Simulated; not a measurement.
Theory: DFT PBE, scalar-relativistic, plane waves, PAW. Settings: cutoff 420 eV, Γ-centred meshes spaced at most about 0.3 Å⁻¹, and about 0.25 Å⁻¹ or finer for metals (2π included), Gaussian smearing. No spin polarisation.

Each guess is relaxed in cell and atoms at zero pressure, on a coarse mesh first where it starts far from rest and then on a converged one. The steps can't lower the symmetry of the start, but it can rise. Energies are static (0 K, no zero-point motion).

Two unrelaxed guesses for BeS₄:

A.

```
CELL_PARAMETERS angstrom
3.65452 -3.83750 0.00000
3.65452 3.83750 0.00000
0.00000 0.00000 3.28165
ATOMIC_POSITIONS crystal
Be 0.00000 0.00000 0.00000
S 0.81060 0.18940 0.50000
S 0.18940 0.81060 0.50000
S 0.28520 0.28520 0.00000
S 0.71480 0.71480 0.00000
```

B.

```
CELL_PARAMETERS angstrom
-2.32645 2.32645 4.39872
2.32645 -2.32645 4.39872
2.32645 2.32645 -4.39872
ATOMIC_POSITIONS crystal
Be 0.00000 0.00000 0.00000
S 0.24500 0.24500 0.00000
S 0.75500 0.75500 0.00000
S 0.50000 0.00000 0.50000
S 0.00000 0.50000 0.50000
```

Question: Which guess leads to the lower structure, and by how much?

Answer: A ends lower, by 204 meV/atom. A: Cmmm at 18.4 Å³/atom → Cmmm at 28.0 Å³/atom; B: I4/mmm at 19.0 Å³/atom → I4/mmm at 15.0 Å³/atom. Counting S atoms around Be (those within 1.25 times the shortest such distance or 1.15 times the sum of covalent radii, 1.27 where that leaves under three), the end of A has Be 4 and the end of B has Be 6. The end of A holds S–S pairs (shortest 1.93 Å); in the end of B the shortest S–S distance is 2.61 Å, near bonding range too. End of A. Conventional cell: a = 7.831 Å, b = 10.491 Å, c = 3.403 Å. Be is surrounded by 4 S at 2.05 Å; S on a site of symmetry 2mm is surrounded by 2 Be at 2.05 Å and 1 S at 2.27 Å; S on a site of symmetry m2m is surrounded by 1 S at 1.93 Å. End of B. Conventional cell: a = 4.458 Å, c = 7.539 Å. Be has 4 S at 2.23 Å and 2 S at 2.42 Å; around S on a site of symmetry 4mm lie 1 Be at 2.42 Å and 5 S at 2.61–2.71 Å; S on a site of symmetry mmm is surrounded by 2 Be at 2.23 Å and 4 S at 2.61 Å.

Ends held by symmetry can be saddle points. Even the lowest of the cells shown lies +0.19 eV/atom against the elements. Weakly bound directions are ill-defined at this level, which has no dispersion term (Cmmm), and this can change margins and order among such cells. Some structure types and database cells were kept out of the candidates from the start, so a known form may be missing.
